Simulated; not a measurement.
This guess for Zr5AlN6 is about to be relaxed.

```xyz
12
Lattice="5.7284 0.0000 0.0000 -2.8642 4.9609 0.0000 0.0000 0.0000 5.6969" Properties=species:S:1:pos:R:3 pbc="T T T"
Zr    2.8642    1.6536    0.0000
Zr    0.0000    3.3073    0.0000
Zr   -0.9547    1.6536    2.8485
Zr    1.9095    3.3073    2.8485
Zr    1.9095    0.0000    2.8485
Al    0.0000    0.0000    0.0000
N     3.8189    0.0000    4.2727
N     0.9547    1.6536    4.2727
N    -1.9095    3.3073    4.2727
N     3.8189    0.0000    1.4242
N     0.9547    1.6536    1.4242
N    -1.9095    3.3073    1.4242
```

Method: DFT PBE, scalar-relativistic, plane waves, PAW. Cutoff 420 eV, Gaussian smearing, Γ-centred meshes. Cell and atoms relax first on a coarse mesh and then on a finer one. In between, the cell is made exact in the group found at 0.06 Å. In metals the finer mesh still leaves noise of several meV/atom or more. The steps can't lower the symmetry of their start. No spin polarisation in the relaxation; trial moments died out in a coarse test.

A guess keeps its type if space group and coordination stay and the shape of the cell changes little (axis ratios within about 15 %, angles within 6°); the volume may change.

Task: Will the relaxed cell still be of the starting type?

Result: It keeps its type. The symmetry stays P-62m (No. 189). The volume per atom shrinks by 13.3 %, from 13.5 to 11.7 Å³. The shortest distance goes from 2.38 Å (Al–N and Zr–N) to 2.20 Å (Al–N). The ratio c/a of the conventional cell changes by a factor of 1.00. Counting neighbours within 15 % of an atom's shortest distance, the start has Al 6, N 6, Zr 6 and the end Al 6, N 6, Zr 6.

The last run used a 12×12×8 mesh (in the run's order of axes) for its 12-atom cell and Gaussian smearing of 0.10 eV. A structure relaxed within its symmetry needn't be a true minimum. Another cell of Zr5AlN6 relaxed alike, in P4/mmm, lies 128 meV/atom lower, so this cell isn't the stable form at this level.

Wall-clock times with 12 atoms in the input, where recorded: PBE single point (2 runs), 28 s to 2.1 min each; PBE cell relaxation (3 runs), 3.5 to 11 min each. They ran on one thread of Intel Xeon at 2.5 GHz (Skylake/Cascade Lake). Launch command: `dft run input.yaml --threads 1 --pin off --max-ram 2560MiB --backend cpu --events-out ev --progress --plain --runs-dir out`. Each time covers all that its run computed. The hosts were shared, so the times are rough. The program was a development build.
